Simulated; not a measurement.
A relaxed cell of CrWN₂ is given with its symmetry left out. The cell was found from a structure generator's guess, not taken from experiment.

Computed with an electronic-structure code, DFT PBE, scalar-relativistic, plane waves, PAW. Cutoff 420 eV, Γ-centred mesh, Gaussian smearing, collinear spin.

```yaml
crystal:
  lattice:
    - [2.80166, 0.00000, 0.00000]
    - [-1.40083, 2.42631, 0.00000]
    - [0.00000, 0.00000, 5.43740]
  atoms:
    - { symbol: Cr, position: [0.00000, 0.00000, 0.50000] }
    - { symbol: W, position: [0.00000, 0.00000, 0.00000] }
    - { symbol: N, position: [0.33333, 0.66667, 0.73331] }
    - { symbol: N, position: [0.66667, 0.33333, 0.26669] }
```

Energies over the elements count from the elements' standard structures at the same level (N₂ as a molecule), with no fitted energy shifts.

(1) Find its symmetry and describe it.

(2) How far does it lie from the elements in energy?

(3) Is it a metal?

(4) Which magnetic moments does it keep?

Answers

(1) P-3m1 (No. 164). Conventional cell: a = 2.802 Å, c = 5.437 Å. Cr has 6 N at 2.06 Å and 2 W at 2.72 Å; W has 6 N at 2.17 Å, 2 Cr at 2.72 Å and 6 W at 2.80 Å; N is surrounded by 3 Cr at 2.06 Å and 3 W at 2.17 Å.

(2) −0.32 eV/atom. A negative formation energy is needed for stability but isn't enough: competing phases decide.

(3) Yes, bands cross the Fermi level on the 18×18×8 mesh.

(4) 0.00 μB per atom net, the space between the atoms included; by site: all under 0.1 μB.

The last run used collinear spin, an 18×18×8 mesh (in the run's order of axes) for its 4-atom cell and Gaussian smearing of 0.10 eV. These runs have no spin–orbit coupling, which can matter for W. A later test with randomly moved atoms led to a structure 12 meV/atom lower, so this end is a saddle point or a shallow minimum.

Wall times with 4 atoms in the input, where recorded: PBE single point, 3.7 s; PBE cell relaxation, 43 s. They ran on 4 threads of Arm Neoverse N1. Launch command: `dft run input.yaml --threads 4 --pin off --max-ram 8192MiB --backend cpu --events-out ev --progress --plain --runs-dir out`. The times give a sense of scale, and aren't a controlled comparison. The hosts were shared with other jobs. The program was a development build.
